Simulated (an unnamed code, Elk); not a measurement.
## Core-level binding energy of Nb in elemental Nb

```
Nb
1.0
     3.30961    0.00000    0.00000
     0.00000    3.30961    0.00000
     0.00000    0.00000    3.30961
Nb
2
Direct
  0.00000 0.00000 0.00000
  0.50000 0.50000 0.50000
```

The cell is held at a set volume and isn't relaxed, so it needn't be at zero pressure.

Level of theory: DFT with PBE, scalar-relativistic, in Elk 11.2.3 (with local patches); a Γ-centred 8×8×8 k mesh, Fermi–Dirac smearing of 0.082 eV, R·Kmax = 7, lmax = 8, sphere radii Nb 2.57 bohr, no spin polarisation. all-electron APW+lo with Dirac cores.

Elk's basis wasn't converged run by run.

Part or all of an electron is taken from a core state of atom 1 (Nb) and put into the lowest empty bands, so the cell stays neutral. The hole repeats at 3.3 Å and is shared by both spins, which makes its energy higher than that of a spin-polarised hole, most of all for deep s shells.

```
         hole  ground-state level below the Fermi level (eV)  ΔE per electron (eV)  level below the new Fermi level (eV)  valence charge drawn into the sphere (e)
0.25 in 3d5/2                                         190.94                193.37                                195.88                                     0.277
0.50 in 3d5/2                                         190.94                195.84                                200.79                                         ?
1.00 in 3d5/2                                         190.94                200.73                                     ?                                     1.139
```

Question: Fill in "valence charge drawn into the sphere (e)" for the row "0.50 in 3d5/2".

Answer: 0.561.

Question: What belongs in the row "1.00 in 3d5/2", column "level below the new Fermi level (eV)"?

Answer: 210.60.

Question: Which two entries should agree by Slater's transition-state argument, and do they?

Answer: The level at half a hole and the energy of the whole hole: 200.79 against 200.73 eV, a difference of 0.06 eV. The whole hole costs 9.8 eV more than the depth of the ground-state level.

Question: What does the unnamed code give on PAW files with a hole dataset, in the same cell and mesh (cutoff 420 eV, files made under PBE, valence with spin)?

Answer: 3d 201.33 eV. For p, d and f shells these are weighted means of the spin–orbit lines, which lie above the line of higher j. The two programs treat the hole's spin and the core's relativity in different ways, so their absolute values needn't agree.

The f density of states in the atom's sphere (states/eV, from each run's Fermi level), which dipole absorption from the hole's shell reaches:

```json
{"E (eV)": "-1.0", "ground state": "0.011", "whole hole": "0.011"}
{"E (eV)": "-0.5", "ground state": "0.014", "whole hole": "0.013"}
{"E (eV)": "0.0", "ground state": "0.017", "whole hole": "0.008"}
{"E (eV)": "0.5", "ground state": "0.010", "whole hole": "0.004"}
{"E (eV)": "1.0", "ground state": "0.006", "whole hole": "0.008"}
{"E (eV)": "1.5", "ground state": "0.008", "whole hole": "0.019"}
{"E (eV)": "2.0", "ground state": "0.015", "whole hole": "0.023"}
{"E (eV)": "2.5", "ground state": "0.020", "whole hole": "0.016"}
{"E (eV)": "3.0", "ground state": "0.017", "whole hole": "0.012"}
{"E (eV)": "3.5", "ground state": "0.013", "whole hole": "0.010"}
{"E (eV)": "4.0", "ground state": "0.012", "whole hole": "0.009"}
{"E (eV)": "4.5", "ground state": "0.009", "whole hole": "0.005"}
{"E (eV)": "5.0", "ground state": "0.008", "whole hole": "0.004"}
{"E (eV)": "5.5", "ground state": "0.006", "whole hole": "0.003"}
{"E (eV)": "6.0", "ground state": "0.004", "whole hole": "0.003"}
{"E (eV)": "6.5", "ground state": "0.004", "whole hole": "0.003"}
{"E (eV)": "7.0", "ground state": "0.004", "whole hole": "0.003"}
{"E (eV)": "7.5", "ground state": "0.004", "whole hole": "0.004"}
{"E (eV)": "8.0", "ground state": "0.005", "whole hole": "0.004"}
{"E (eV)": "8.5", "ground state": "0.006", "whole hole": "0.005"}
{"E (eV)": "9.0", "ground state": "0.006", "whole hole": "0.004"}
{"E (eV)": "9.5", "ground state": "0.006", "whole hole": "0.003"}
```

Wall-clock times with 2 atoms in the input: unnamed code, 2.8 s, on one thread of Intel Xeon 6975P-C (Granite Rapids). The hosts were shared, so the times are rough. The unnamed code was a development build.
